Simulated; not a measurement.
## Two states of Ca₂Mn₂Ir₂Pt

```
Mn Ir Ca Pt
1.0
     4.60091    0.04647    0.05902
     0.04647    4.20795   -0.00007
     0.09882   -0.00012    7.34108
Mn Ir Ca Pt
2 2 2 1
Direct
  0.00319 0.01072 0.99543
  0.49907 0.50866 0.99833
  0.99438 0.48842 0.73282
  0.48398 0.00112 0.26510
  0.99242 0.49585 0.17534
  0.50917 0.99315 0.83402
  0.56805 0.43271 0.50333
```

The numbers come from plane-wave PAW DFT: PBE, with U_eff = 3.28 eV on Mn d (all-electron-ortho-atomic projectors), 420 eV, 4×4×3 Γ-centred k points, methfessel-paxton occupations (width 0.0262 eV). Nothing was relaxed.

State A: Mn1 down, Mn2 down, Ir3 down, Ir4 down (collinear spin). State B: Mn1 up, Mn2 down (collinear spin).

Compare the two self-consistent states.

State B is lower by 14.8 meV an atom at zero smearing.

```
state  free energy (meV/atom)  largest moment in a small sphere (μB)  net moment (μB/cell)  gap on mesh (eV)  pressure (GPa)  largest force (eV/Å)
    A                    14.8                                   3.98                  9.67             metal             3.1                  5.25
    B                     0.0                                   4.00                  0.16             metal             2.7                  5.41
```

Origin: a cell with a point defect, so it need not be a known compound. Caveats: the k mesh is coarse if the cell is a metal; atoms or cell far from equilibrium.

Run times: of two timed runs behind this (inputs of 7 atoms), the shorter needed 97 s of wall time and the longer 1.9 min, on one thread (processor not recorded). The program was a development build.
